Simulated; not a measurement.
**Be7S, before and after**

A trial structure of Be7S was built thus: random cell by space group and Wyckoff sites (P6/mmm, No. 191). Its size is a rough estimate.

POSCAR.start

```
Be S
1.0
     3.37896    0.00000    0.00000
    -1.68948    2.92626    0.00000
     0.00000    0.00000    8.09591
Be S
7 1
Cartesian
  0.0000 1.9508 6.3915
  1.6895 0.9754 6.3915
  1.6895 0.9754 1.7045
  0.0000 1.9508 1.7045
  0.0000 0.0000 0.0000
  0.0000 0.0000 2.1245
  0.0000 0.0000 5.9714
  0.0000 0.0000 4.0480
```

These are results of an electronic-structure code, DFT PBE, scalar-relativistic, plane waves, PAW, not measurements. Cutoff 420 eV, Gaussian smearing, Γ-centred meshes. Cell and atoms relax first on a coarse mesh, the cell is then made exact in the group found at 0.06 to 0.08 Å, and last on a converged mesh; the steps can't lower the symmetry of their start. No spin polarisation.

POSCAR.end

```
Be S
1.0
     3.53651    0.00000    0.00000
    -1.76825    3.06271    0.00000
     0.00000    0.00000    8.20154
Be S
7 1
Direct
  0.33333 0.66667 0.86439
  0.66667 0.33333 0.86439
  0.66667 0.33333 0.13561
  0.33333 0.66667 0.13561
  0.00000 0.00000 0.00000
  0.00000 0.00000 0.26463
  0.00000 0.00000 0.73537
  0.00000 0.00000 0.50000
```

The symmetry stays P6/mmm (No. 191). The volume per atom grows by 11.0 %, from 10.0 to 11.1 Å³. The shortest distance goes from 1.92 Å (Be–S) to 1.93 Å (Be–S).

```json
{
 "Volume per atom": "11.10 Å³",
 "Density": "1.78 g/cm³",
 "Energy over the elements": "+0.19 eV/atom",
 "Gap on the 12×12×4 mesh of the 8-atom cell": "0 eV (a metal)"
}
```

Energies over the elements count from the elements' standard structures at the same level, with no fitted energy shifts. The separate elements lie lower, so it is unstable against them.

The last run used Gaussian smearing of 0.10 eV. The reference form of S is held partly by dispersion forces, which this level lacks. Symmetry constrained the relaxation, so the result can be a saddle point. Another cell of the same search, in Amm2, lies 60 meV/atom lower, so this cell isn't the stable form at this level.

Cost: 3 of the runs behind this (PBE cell relaxation; inputs of 8 atoms) needed 7.4 s to 1.7 min of wall time each, on one thread of AMD EPYC 7R43 (Zen 3). Launch command: `dft run input.yaml --threads 1 --pin off --max-ram 2560MiB --backend cpu --events-out ev --progress --plain --runs-dir out`. The hosts were shared with other jobs. The program was a development build.
